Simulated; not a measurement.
YTe in the CsCl-type structure

The computed numbers are results of r²SCAN, scalar-relativistic (no spin polarisation) in a plane-wave PAW code at 500 eV, Γ-centred 10×10×10 mesh, 0.05 eV Gaussian smearing; PAW files: the program's generated set soft_2.

```
Y Te
1.0
     3.78600    0.00000    0.00000
     0.00000    3.78600    0.00000
     0.00000    0.00000    3.78600
Y Te
1 1
Direct
  0.00000 0.00000 0.00000
  0.50000 0.50000 0.50000
```

This is a trial structure; measured cells of the compound in the Crystallography Open Database are in space group Fm-3m (rock salt).

Cell and atoms are those of this level's equilibrium.

Path: Γ–X–M–Γ–R–X | R–M, with Γ = (0.000, 0.000, 0.000), X = (0.000, 0.500, 0.000), M = (0.500, 0.500, 0.000), R = (0.500, 0.500, 0.500) in reciprocal vectors of the calculation's cell.

Question: Is it a metal or an insulator, and if it has a gap, where are the band edges on this path?

Answer: A metal: bands cross the Fermi level.

Bands as a text map, energy in eV from the Fermi level (dashes), each leg drawn with the same width:
```
  4.86 |     ****  **  *        **** *    **  *      
  4.57 |    * ***     * *  *        ***    **********
  4.29 |     * * *   *    *      *     **  *         
  4.00 |   **   *      * *               *       *   
  3.71 |       **** *      *  * *         **         
  3.43 |   * *** ***    *   *              *         
  3.14 |***** * *            ***                  *  
  2.86 |         ***    *   * * *         *          
  2.57 | *         *     * **            *           
  2.29 |*    *    * *  ****  *      **      ***    * 
  2.00 |           * *** *         * ** **     *    *
  1.71 |            **  * *      * * * *      * **   
  1.43 |    *        ***          *   *           ***
  1.14 |                         **   * *            
  0.86 |                        *      *       *     
  0.57 |   *               *   *       **            
  0.29 |                                             
  0.00 |--*-----***------**--------------**-----*----
 -0.29 |     ***   *    *  ** *            *         
 -0.57 | *  *       * *                          *  *
 -0.86 | ***         * *    *                     ** 
 -1.14 |*           ***      *                     **
 -1.43 |           *    *                         *  
 -1.71 |***       *      *****                       
 -2.00 |   ***   *                                   
 -2.29 | *    ***           * *          ***         
 -2.57 |                                * *      *   
 -2.86 |         *                                   
        Γ      X      M      Γ      R      XR       M
```

The calculation's cell holds 27 valence electrons, an odd number. Without magnetic order each band takes two, so one stays part-filled and the crystal must be a metal. (Only strong correlation, outside this picture, could make a Mott insulator of it.) A formal count (Y³⁺, Te²⁻) leaves 1 electron a formula unit beyond the anions' closed shells. It goes into the bands above the anion p states, which fits the metal found.

Spin–orbit coupling, which matters for such heavy elements, is left out. Spin polarisation wasn't tried.

Timing: the r2SCAN single point behind this (2 atoms in its input) took 16 s of wall time on 2 threads of Arm Neoverse V2, with a peak memory of 0.49 GiB. Command: `dft run input.yaml --threads 2 --pin off --max-ram 2662MiB --backend cpu --events-out ev --progress --plain --runs-dir out`. The host was shared with other jobs. The program was a development build.
